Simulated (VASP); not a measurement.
NdTe:

```xyz
2
Lattice="3.7785 0.0000 0.0000 0.0000 3.7785 0.0000 0.0000 0.0000 3.7785" Properties=species:S:1:pos:R:3 pbc="T T T"
Nd    0.0000    0.0000    0.0000
Te    1.8892    1.8892    1.8892
```

The cell comes from a database or a generator and needn't be the stable form of this composition.

Base run:

| Property | Result |
| --- | --- |
| Program | VASP 6.6.1 |
| Functional | LDA |
| Potentials or basis | VASP PAW PBE potentials, release 64 (Nd, Te) |
| Cutoff | 520 eV |
| k mesh | 5 × 5 × 5 |
| Occupations | gaussian, width 0.05 eV |
| Spin | no spin polarisation |
| Hubbard terms | Nd f U = 5 eV |

Its results: pressure -1.6 GPa.

Q: The run is repeated on the same cell with these changes: spin from no spin polarisation to collinear spin, zero start; further incar settings from ALGO = Normal; EDIFF = 1e-06; NBANDS = 17 to ALGO = Normal; EDIFF = 1e-07. What comes out?

A: Pressure 3.5 GPa; net moment -3.87 μB per cell; site moments Nd -3.41; Te +0.05 μB.

Caveats: the PAW data sets were made with another functional, which shifts forces and pressure a little; U without spin polarisation on a metal has little footing (some runs); the magnetic or orbital state may not be the lowest (some runs).

Not every run made on this cell is shown here.

Of two timed runs behind this (LDA+U single point; inputs of 2 atoms), the shorter took 32 s of wall time and the longer 2 min, on one MPI rank of AMD EPYC 7571. Launch command: `mpirun -np 1 vasp_std > vasp.out`. The hosts were shared, so the times are rough.
